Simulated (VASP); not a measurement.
## LiAlH4 in VASP: the effect of functional

Crystal: LiAlH4.

```
Li Al H
1.0
     3.32230    0.00000    0.00000
     0.00000    3.32230    0.00000
     0.00000    0.00000    5.77483
Li Al H
1 1 4
Direct
  0.50000 0.50000 0.50000
  0.00000 0.00000 0.00000
  0.00000 0.00000 0.69718
  0.50000 0.00000 0.00000
  0.00000 0.50000 0.00000
  0.00000 0.00000 0.30282
```

The cell was built by a generator and needn't be a form met in nature.

Alike in all runs:

```yaml
Program: VASP 6.6.1
Task: relaxation of cell and atoms
Cutoff: 600 eV
k_mesh: 6 × 6 × 4
Occupations: fermi-dirac, width 0.05 eV
Spin: no spin polarisation
```

Each run relaxes the cell or the atoms first.

| functional | potentials or basis | relaxed volume (Å³/atom) | gap on the mesh (eV) |
| --- | --- | --- | --- |
| LDA | VASP PAW LDA potentials, release 64 (Li_sv, Al, H) | 10.14 | 1.36 |
| PBE | VASP PAW PBE potentials, release 64 (Li_sv, Al, H) | 10.62 | 1.85 |
| PBEsol | VASP PAW PBE potentials, release 64 (Li_sv, Al, H) | 10.43 | 1.54 |
| RPBE | VASP PAW PBE potentials, release 64 (Li_sv, Al, H) | 10.85 | 2.07 |
| revPBE | VASP PAW PBE potentials, release 64 (Li_sv, Al, H) | 10.82 | 2.06 |
| BLYP | VASP PAW PBE potentials, release 64 (Li_sv, Al, H) | 10.76 | 2.28 |
| AM05 | VASP PAW PBE potentials, release 64 (Li_sv, Al, H) | ? | ? |
| PW91 | VASP PAW PBE potentials, release 64 (Li_sv, Al, H) | 10.54 | 1.88 |
| optB88-vdW | VASP PAW PBE potentials, release 64 (Li_sv, Al, H) | 10.46 | 2.11 |
| vdW-DF-cx | VASP PAW PBE potentials, release 64 (Li_sv, Al, H) | 10.52 | 1.87 |
| rev-vdW-DF2 | VASP PAW PBE potentials, release 64 (Li_sv, Al, H) | 10.52 | 1.91 |

What does the run with functional AM05 give?

Relaxed volume 10.63 Å³/atom; gap on the mesh 1.69 eV.

Caveats: the cutoff is under 1.25 times the usual one of these potentials, so pressure, stress and relaxed cells hold a basis-set (Pulay) error; the PAW data sets were made with another functional, which shifts forces and pressure a little (some runs); the relaxation stopped at its first step, so nothing moved (some runs).

A k mesh can miss the band edges.

Cost: 11 timed runs behind this (inputs of 6 atoms) took 14 s to 2.5 min of wall time each (median 45 s), on one MPI rank of Intel Xeon Platinum 8488C (Sapphire Rapids). For example: PBE cell relaxation, 14 s; revPBE cell relaxation, 40 s; RPBE cell relaxation, 43 s; AM05 cell relaxation, 52 s; rev-vdW-DF2 cell relaxation, 90 s; optB88-vdW cell relaxation, 2.5 min. Launch command: `mpirun -np 1 vasp_std > vasp.out`. Each time covers all that its run computed. The hosts were shared with other jobs, which can slow a run.
